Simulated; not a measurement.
**Ta2Tl4S11 — ¹⁸¹Ta nuclear quadrupole resonance**

Cell: a computed structure from the Materials Project (it need not be an observed phase) whose atoms were relaxed with PBE, the cell held.

Space group P-1 (No. 2); a = 8.0019, b = 9.0165, c = 13.3193 Å, α = 72.13°, β = 89.21°, γ = 85.25°.

```
site  Wyckoff  site symmetry       x       y       z
 Ta1       2i              1  0.6655  0.8890  0.8095
 Ta3       2i              1  0.8751  0.6374  0.6954
 Tl5       2i              1  0.7597  0.5791  0.4153
 Tl7       2i              1  0.4993  0.7276  0.1142
 Tl9       2i              1  0.7844  0.0339  0.4270
Tl11       2i              1  0.9418  0.2366  0.0226
 S13       2i              1  0.9938  0.2906  0.4664
 S15       2i              1  0.6100  0.8102  0.6288
 S17       2i              1  0.9527  0.3548  0.7537
 S19       2i              1  0.8961  0.5114  0.1856
 S21       2i              1  0.6044  0.5709  0.6482
 S23       2i              1  0.6360  0.1364  0.6668
 S25       2i              1  0.2718  0.0425  0.0434
 S27       2i              1  0.4778  0.6828  0.8819
 S29       2i              1  0.2694  0.3997  0.1116
 S31       2i              1  0.0422  0.1333  0.2535
 S33       2i              1  0.4125  0.0708  0.7468
```

One atom of each set is listed.

Computed with an electronic-structure code: DFT, PBEsol, plane waves and PAW, scalar-relativistic, 420 eV cutoff, Γ-centred 4×4×3 k-points, Fermi–Dirac smearing 0.02 eV.

¹⁸¹Ta: I = 7/2, Q = 3170 mb (year-2017 value). Static lattice, zero field.

Problem. At which frequencies do the ¹⁸¹Ta NQR lines lie?

Solution. For I = 7/2 and η = 0 the lines are |C_Q|/14 times 1, 2 and 3; η shifts the lowest up most. At large η the states mix, and weaker lines appear at sums of the main ones; lines under 5 % of the strongest are left out.

```
site  atoms  V_zz (10²¹ V/m²)  C_Q (MHz)     η      line frequencies (MHz)
 Ta1      2             13.68       1049  0.50  124.1, 138.5, 218.9, 262.5
 Ta3      2             15.26       1170  0.57  150.4, 153.0, 242.2, 303.4
```

The largest force is 0.3 eV/Å, so the atoms aren't at the calculated equilibrium and relaxing them would move these values. Without spin–orbit coupling the gradients at and beside Ta can be off by some per cent, at some sites by more.

The run took 2.5 min of wall time (9.8 min of CPU time) and 5 GiB at its peak, on 4 threads of Arm Neoverse V2 (aarch64; 8 cores open to the job, memory cap 8.0 GiB, no GPU), a shared host with a load of 0.7 a core.
